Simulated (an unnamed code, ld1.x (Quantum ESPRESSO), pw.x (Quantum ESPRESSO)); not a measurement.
**rhenium: does the TM potential hold in the solid?**

| Property | Result |
| --- | --- |
| Element | Re |
| Generator | ld1.x (Quantum ESPRESSO) 7.5 |
| Type | norm-conserving Troullier–Martins (Kleinman–Bylander form) |
| Functional | PBE |
| Relativity | scalar-relativistic |
| Frozen core | [Xe] 4f14 |
| Valence charge | 7 |
| Reference configuration | 5d5 6s2 6p0 |
| Partial waves | 6s (bound): rc 2.25 bohr; 5d (bound): rc 2.50 bohr; 6p (bound, empty): rc 2.80 bohr |
| Local potential | the p channel |
| Core correction | a·sin(br)/r model core inside 2.10 bohr |

Atomic tests: cutoffs needed: 30 Ry and 35 Ry (the cutoffs (Ry, on a coarse ladder) from which the occupation-weighted sum of valence levels, in a spherical-Bessel basis at the reference potential, stays within 10 and 1 mRy of its value at 400 Ry); ghost test: no extra level below or beside the all-electron valence levels (s, d, p, f tested) (spherical-Bessel basis up to 400 Ry, 20 bohr box); largest excitation error: -806 meV (all-electron minus pseudo) for 5d3 6s0 6p0, out of 7 test configurations.

Crystal test: fcc Re in pw.x 7.5, no spin, 14³ k-points, Fermi–Dirac smearing 0.01 Ry, cutoffs 50/200 Ry. The reference is all-electron LAPW (unnamed code) with the same functional, mesh and smearing; V0 and B0 come from Birch–Murnaghan fits to the pressures at five volumes. Errors are pseudo minus all-electron; Δ is the rms difference of the E(V) curves that follow from these fits, minima aligned, over ±6 % about the mean V0. Mesh and smearing are coarse, so the numbers serve the comparison and aren't converged zero-temperature values; the lattice is a test structure that the element need not adopt.

```json
{"V (Å³/atom)": "14.246", "P all-electron (GPa)": "21.20", "P pseudo (GPa)": "74.25"}
{"V (Å³/atom)": "14.621", "P all-electron (GPa)": "10.13", "P pseudo (GPa)": "57.91"}
{"V (Å³/atom)": "14.996", "P all-electron (GPa)": "0.45", "P pseudo (GPa)": "43.59"}
{"V (Å³/atom)": "15.371", "P all-electron (GPa)": "-8.00", "P pseudo (GPa)": "31.03"}
{"V (Å³/atom)": "15.746", "P all-electron (GPa)": "-15.36", "P pseudo (GPa)": "20.00"}
```

All-electron: a0 = 3.916 Å (V0 = 15.01 Å³/atom), B0 = 359.1 GPa.

Pseudopotential: mean pressure error (GPa): +43.67. The pressure does not cross zero within the volumes sampled, so no fit is given. The largest radius (2.80 bohr) exceeds half the bond length (2.62 bohr), so the spheres overlap, which is one possible source of error among others. This is a poor potential for the solid.

Problem. At the middle volume, how do free energy and pressure move when the wave cutoff is lowered (ecutrho kept at four times it)?

Solution.

```json
{"cutoff (Ry)": "22", "shift of F (meV/atom)": "+1164.0", "shift of P (GPa)": "-62.79"}
{"cutoff (Ry)": "30", "shift of F (meV/atom)": "+35.0", "shift of P (GPa)": "-3.49"}
{"cutoff (Ry)": "40", "shift of F (meV/atom)": "+2.9", "shift of P (GPa)": "+0.10"}
```

Input at the middle volume:

```
&control
  calculation='scf', prefix='x', pseudo_dir='./', outdir='./tmp', tstress=.true., disk_io='none'
/
&system
  ibrav=0, nat=1, ntyp=1, ecutwfc=50, ecutrho=200, nbnd=11,
  occupations='smearing', smearing='fd', degauss=0.01
/
&electrons
  conv_thr=1e-09, mixing_beta=0.4, electron_maxstep=70
/
ATOMIC_SPECIES
Re 1.0 Re.UPF
CELL_PARAMETERS angstrom
  0.00000000 1.95725981 1.95725981
  1.95725981 0.00000000 1.95725981
  1.95725981 1.95725981 0.00000000
ATOMIC_POSITIONS crystal
Re 0.0000 0.0000 0.0000
K_POINTS automatic
14 14 14 0 0 0
```

```bash
pw.x < Re.scf.in > Re.scf.out
```

Lines of the output:

```
Message from routine setup:
     using ibrav=0 with symmetry is DISCOURAGED, use correct ibrav instead
     lattice parameter (alat)  =       5.2307  a.u.
     unit-cell volume          =     101.1980 (a.u.)^3
     number of electrons       =         7.00
     number of Kohn-Sham states=           11
     kinetic-energy cutoff     =      50.0000  Ry
     charge density cutoff     =     200.0000  Ry
     scf convergence threshold =      1.0E-09
     Exchange-correlation= PBE
     number of k points=   104  Fermi-Dirac smearing, width (Ry)=  0.0100
     iteration #  1     ecut=    50.00 Ry     beta= 0.40
     total energy              =     -23.76881388 Ry
     estimated scf accuracy    <       0.01570671 Ry
     iteration #  2     ecut=    50.00 Ry     beta= 0.40
     total energy              =     -23.76825460 Ry
     estimated scf accuracy    <       0.00297485 Ry
     iteration #  3     ecut=    50.00 Ry     beta= 0.40
     total energy              =     -23.76863272 Ry
     estimated scf accuracy    <       0.00005466 Ry
     iteration #  4     ecut=    50.00 Ry     beta= 0.40
     total energy              =     -23.76863572 Ry
     estimated scf accuracy    <       0.00000138 Ry
     iteration #  5     ecut=    50.00 Ry     beta= 0.40
     total energy              =     -23.76863578 Ry
     estimated scf accuracy    <       0.00000095 Ry
     iteration #  6     ecut=    50.00 Ry     beta= 0.40
     total energy              =     -23.76863590 Ry
     estimated scf accuracy    <          3.5E-09 Ry
     iteration #  7     ecut=    50.00 Ry     beta= 0.40
     the Fermi energy is    17.4931 ev
!    total energy              =     -23.76863590 Ry
     estimated scf accuracy    <          3.2E-10 Ry
     smearing contrib. (-TS)   =      -0.00394107 Ry
     The total energy is F=E-TS. E is the sum of the following terms:
     one-electron contribution =      13.55424416 Ry
     hartree contribution      =       0.46994965 Ry
     xc contribution           =      -7.41887306 Ry
     ewald contribution        =     -30.37001558 Ry
     convergence has been achieved in   7 iterations
          total   stress  (Ry/bohr**3)                   (kbar)     P=      435.86
     Message from routine punch:
     Nothing written, as per user request (disk_io='none')
```

The run at the middle volume (104 k-points, 7 iterations) took about 12 s on one core of a shared host (Neoverse-N1, 64 threads, 124 GiB, load 58).
